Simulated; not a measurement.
# From K₂SnBr₆ to Cs2SnBr6

```
CELL_PARAMETERS angstrom
0.00000 5.28072 5.28072
5.28072 0.00000 5.28072
5.28072 5.28072 0.00000
ATOMIC_POSITIONS crystal
Br 0.74535 0.25465 0.25465
Br 0.25465 0.74535 0.25465
Br 0.25465 0.74535 0.74535
Br 0.74535 0.25465 0.74535
Br 0.25465 0.25465 0.74535
Br 0.74535 0.74535 0.25465
Sn 0.50000 0.50000 0.50000
K 0.25000 0.25000 0.25000
K 0.75000 0.75000 0.75000
```

Method: r2SCAN, PAW datasets, plane waves to 500 eV, 4×4×4 Γ-centred mesh, fermi-dirac occupations of width 0.100 eV. Spin: none. Single points at fixed atoms.

Now every K is replaced by Cs on the same fractional sites, and the cell goes from 32.72 to 32.70 Å³ an atom (a = 7.467 Å, b = 7.467 Å, c = 7.467 Å, α = 60.00°, β = 60.00°, γ = 60.00°; 4×4×4 Γ-centred mesh, fermi-dirac occupations of width 0.100 eV).

Q: What changes?

A: The runs give:

```csv
quantity,K₂SnBr₆,Cs2SnBr6
gap on the mesh (eV),1.73,1.74
pressure (GPa),0.8,2.5
formation energy (eV/atom),-1.347,-1.425
```

Mean Bader charges in e: K +0.89 becomes Cs +0.85; Br -0.60 → -0.59, Sn +1.82 → +1.82. Cs is about as electronegative as K (Pauling 0.79 against 0.82), and the charges barely move. The gap on the mesh goes from 1.73 to 1.74 eV.

Origins: K2SnBr6, a known structure type with other elements put in, at an estimated volume; Cs2SnBr6, a known structure type with other elements put in, at an estimated volume. An invented cell need not be a known compound.

Caveats: atoms and cells are not relaxed; no spin-orbit coupling, which can shift gaps by tenths of an eV; pressure is positive in compression; a dash marks a value that doesn't apply or isn't given.

Timing: of two timed runs behind this (inputs of 9 atoms), the shorter took 62 s of wall time and the longer 85 s, on one thread (processor not recorded). The program was a development build.
